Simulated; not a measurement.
Cl started on a P site in chalcopyrite CdSiP2, 64 atoms, charge 0

All numbers come from an electronic-structure code (PAW, plane waves, no spin–orbit coupling) at the single k point (¼, ¼, ¼) without its symmetry partners. The atoms were relaxed with PBEsol in a fixed cell; other functionals are single points on those atoms unless said otherwise. The valence top and gap of the host come from its small cell on a dense mesh, with the band extrema sought between the mesh points, lined up by the mean potential, PBEsol gap 1.24 eV, HSE06 gap 2.00 eV.

Relaxed structure:

```
CELL_PARAMETERS angstrom
11.28946 -0.00006 -0.00003
-0.00006 11.28946 -0.00003
-0.00003 -0.00003 10.50063
ATOMIC_POSITIONS crystal
Cd 0.99799 0.00209 0.00168
Cd 0.00139 0.50457 0.99753
Cd 0.49084 0.01038 0.01677
Cd 0.49587 0.50779 0.99876
Cd 0.99858 0.24988 0.25112
Cd 0.00070 0.74867 0.25673
Cd 0.48803 0.23774 0.23343
Cd 0.49922 0.74807 0.25124
Cd 0.24984 0.00245 0.75137
Cd 0.25895 0.50911 0.75269
Cd 0.74663 0.00174 0.76213
Cd 0.76719 0.48964 0.76931
Cd 0.24616 0.24926 0.49953
Cd 0.25960 0.75195 0.50991
Cd 0.74799 0.24940 0.49696
Cd 0.76370 0.76460 0.49303
Si 0.00095 0.00043 0.50283
Si 0.00025 0.50246 0.49997
Si 0.49664 0.00112 0.50305
Si 0.49519 0.46845 0.47221
Si 0.24536 0.99877 0.25206
Si 0.24748 0.50030 0.24861
Si 0.75109 0.99914 0.25231
Si 0.74949 0.49876 0.24477
Si 0.24608 0.25324 0.99672
Si 0.25133 0.74952 0.99834
Si 0.75066 0.25288 0.99955
Si 0.74866 0.75817 0.00372
Si 0.00017 0.25303 0.74741
Si 0.00239 0.75213 0.75083
Si 0.50035 0.24881 0.74818
Si 0.52253 0.76009 0.75186
P 0.14513 0.12632 0.12507
P 0.14499 0.62761 0.12621
P 0.65381 0.12574 0.12633
P 0.64688 0.62661 0.12420
P 0.10321 0.12575 0.62692
P 0.10420 0.62573 0.62518
P 0.60522 0.12397 0.62515
P 0.34978 0.37764 0.11984
P 0.34965 0.87295 0.12981
P 0.85738 0.37673 0.12126
P 0.85729 0.87447 0.13048
P 0.37082 0.10246 0.37483
P 0.37482 0.59854 0.37513
P 0.87546 0.10210 0.37666
P 0.87049 0.60238 0.37626
P 0.12313 0.39696 0.37503
P 0.12638 0.89318 0.38215
P 0.62398 0.37614 0.34913
P 0.62153 0.89615 0.37673
P 0.12549 0.35920 0.86870
P 0.12440 0.85579 0.87695
P 0.62016 0.35571 0.87721
P 0.61948 0.86947 0.89696
P 0.39422 0.37128 0.62290
P 0.40034 0.87982 0.63559
P 0.89496 0.37403 0.61959
P 0.89660 0.88106 0.63451
P 0.37353 0.14905 0.87660
P 0.38336 0.65887 0.87079
P 0.87616 0.15093 0.87500
P 0.87303 0.65415 0.87640
Cl 0.61381 0.57409 0.58101
```

Chemical potentials μ are those of reference phases of the elements at zero temperature by the same functional (the usual solids, diamond for C, grey Sn, and the molecules H2, N2, O2, F2, Cl2, Br2 and S8).

| functional | E(defect) − E(host) − Σ nμ + q·E_VBM (eV) | monopole (eV) | alignment (eV) | formation energy at E_F = VBM (eV) | moment (μB) | wall time, shared host |
| --- | --- | --- | --- | --- | --- | --- |
| PBEsol | 1.19 | 0.00 | 0.00 | 1.19 | 0 (no spin) | 9 s on NVIDIA GB200 (relaxation) |
| HSE06 | 1.64 | 0.00 | 0.00 | 1.64 | 0 (no spin) | 20 s on NVIDIA GB200 |

HSE06 one-electron levels near the gap (the ten most localised at most), from the host's valence top:

```tsv
level (eV)	spin	filling	atoms sharing it	element of the atom with most weight
-0.28	both	2.00	33.8	spread
-0.16	both	2.00	37.3	spread
1.13	both	2.00	7.4	Si
```

All elements are taken at their own reference at once; growth conditions shift these energies, within the limits that competing phases set.

One k point and a cell of this size can leave errors of several tenths of an eV in such numbers.
